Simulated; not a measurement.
# Ga₂PN (ordering on zincblende): the band gap by level of theory

All numbers come from an electronic-structure code. All values are calculated for a non-magnetic cell, which may be hypothetical.

Ga₂PN, ordered on the zincblende lattice (P-4m2) with 8 atoms a cell, relaxed with r2SCAN. Space group P-4m2 (No. 115), tetragonal; conventional cell a = 3.553 Å, c = 9.722 Å, 15.34 Å³ an atom. N has 4 Ga at 2.02–2.05 Å; Ga has 4 N at 2.02 Å; Ga has 2 N at 2.05 Å and 2 P at 2.29 Å; P has 4 Ga at 2.29 Å; Ga has 4 P at 2.29 Å.

Relaxed lattice by functional, symmetry kept:
```json
{"functional": "PBE", "k mesh": "8×8×4", "a (Å)": "3.585", "c (Å)": "9.869", "volume (Å³/atom)": "15.85"}
{"functional": "r2SCAN", "k mesh": "6×6×2", "a (Å)": "3.553", "c (Å)": "9.722", "volume (Å³/atom)": "15.34"}
```

Gaps on the r2SCAN cell, each the least over its mesh and the special points:
```json
{"level": "PBE", "k mesh": "8×8×4", "gap (eV)": "0.59", "kind": "direct", "edges": "Γ", "least direct gap (eV)": "0.59"}
{"level": "PBE+SOC", "k mesh": "8×8×4", "gap (eV)": "0.57", "kind": "direct", "edges": "Γ", "least direct gap (eV)": "0.57"}
{"level": "r2SCAN", "k mesh": "8×8×4", "gap (eV)": "0.94", "kind": "direct", "edges": "Γ", "least direct gap (eV)": "0.94"}
{"level": "HSE06", "k mesh": "4×4×2", "gap (eV)": "1.46", "kind": "direct", "edges": "Γ", "least direct gap (eV)": "1.46"}
{"level": "PBE0", "k mesh": "4×4×2", "gap (eV)": "2.14", "kind": "direct", "edges": "Γ", "least direct gap (eV)": "2.14"}
```
PBE, PBE+SOC: smearing of 0.02 eV; the others have fixed occupations.
Wave cutoffs: 420 eV, 500 eV (r2SCAN).

HSE06 gives a direct gap of 1.46 eV at Γ. Spin-orbit coupling changes the PBE gap by -0.02 eV, to 0.57 eV.

r2SCAN covers 40 % of the step from PBE to HSE06. Spin-orbit coupling moves the least or the direct gap by up to 0.02 eV, so it can be left out where a tenth of an eV counts. Among these functionals the gap stays direct.

r2SCAN (ground state on 6×6×2): The electronic dielectric tensor ε∞ is 8.28 along x and y, 8.55 along z. Born charges, averaged over directions: N -3.15, Ga +1.91 to +3.02, P -1.94 e. The program notes that the ground state's band table doesn't vouch for all the bands that the response reads.

Only the levels marked +SOC include spin-orbit coupling.

The meshes of the hybrids are coarse, so their gaps aren't converged to the digits shown.

Cost: 8 timed runs behind this (inputs of 8 atoms) took 16 s to 2.6 min of wall time each (median 46 s), on 2 threads of AMD EPYC 7R13 (Zen 3), plus one NVIDIA H100 GPU for 4 of the runs. Of these: PBE band structure, 16 s on 2 threads; r2SCAN single point, 21 s on 2 threads; r2SCAN relaxation, 42 s on 2 threads; PBE0 single point, 51 s on one NVIDIA H100 GPU, with 2 threads; PBE relaxation, 73 s on 2 threads; HSE06 single point, 82 s on one NVIDIA H100 GPU, with 2 threads. Each time covers all that its run computed. The hosts were shared, and the program was a development build.
